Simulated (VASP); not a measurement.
# GeF₂: screened Coulomb integrals of an active space by constrained RPA

GeF₂, molecule in box, 3 atoms in the cell.

| Functional | Screened Coulomb integral, mean over all pairs of target states (eV) | Bare Coulomb integral, mean over all pairs (eV) | Screened exchange between different states, mean (eV) | Bare exchange between different states, mean (eV) | Time (s) |
|---|---|---|---|---|---|
| LDA | 7.95 | 9.87 | 0.68 | 1.06 | 158 |
| PBE | 7.91 | 9.84 | 0.68 | 1.06 | 137 |
| r2SCAN | 8.16 | 9.93 | 0.73 | 1.11 | 361 |
| PBE0 | 8.33 | 9.85 | 0.82 | 1.18 | 146 |
| HSE06 | 8.20 | 9.85 | 0.81 | 1.18 | 202 |

Limits: the cutoff lies under the usual one of these potentials, so the numbers hold a basis-set error; the molecule sits in a small periodic box, whose images bear on all the integrals, and no larger one was tried.

## Input of the first row

INCAR.step1:
```
ALGO = Normal ; EDIFF = 1E-7
ENCUT = 420 ; GGA = CA
ISMEAR = -1 ; LASPH = True
LCHARG = False ; LWAVE = True
NELM = 150 ; PREC = Accurate
SIGMA = 0.02
```

INCAR.step2, as INCAR.step1 but for:
```
- ALGO = Normal
- NELM = 150
+ ALGO = Exact
+ LOPTICS = True
+ NBANDS = 134
+ NELM = 1
```

INCAR.step3:
```
ALGO = CRPA ; ENCUT = 420
ENCUTGW = 90 ; GGA = CA
ISMEAR = -1 ; LASPH = True
LCHARG = False ; LOCALIZED_BASIS = BLOCH
LWAVE = False ; NBANDS = 136
NCRPA_BANDS = 14 15 ; NTARGET_STATES = 14 15
PREC = Accurate ; PRECFOCK = Fast
SIGMA = 0.02
```

KPOINTS:
```
k-points
0
Gamma
  1 1 1
```

POSCAR:
```
GeF2
1.0
    6.3100000000      0.0000000000      0.0000000000
    0.0000000000      7.4300000000      0.0000000000
    0.0000000000      0.0000000000      5.8200000000
F Ge
2 1
Direct
    0.3959271000      0.3362113100      0.4297508600
    0.5074167900      0.6637886900      0.5434278400
    0.6040729000      0.4447712000      0.5702491400
```

Commands (each step's output is kept before the next begins):
```
cat potpaw_LDA.64/F_GW/POTCAR potpaw_LDA.64/Ge_d_GW/POTCAR > POTCAR
cp INCAR.step1 INCAR
mpirun -np 4 vasp_std > vasp.out
cp INCAR.step2 INCAR
mpirun -np 4 vasp_std > vasp.out
cp INCAR.step3 INCAR
mpirun -np 4 vasp_std > vasp.out
```

Changes of the last row against the first:
```
(all steps)
- GGA = CA
+ GGA = PE
+ LHFCALC = True
+ HFSCREEN = 0.2
- cat potpaw_LDA.64/F_GW/POTCAR potpaw_LDA.64/Ge_d_GW/POTCAR > POTCAR
+ cat potpaw_PBE.64/F_GW/POTCAR potpaw_PBE.64/Ge_d_GW/POTCAR > POTCAR
```

VASP 6.6.1 took 158 s on 4 cores (Intel Xeon Platinum 8488C (Sapphire Rapids)), a shared host.
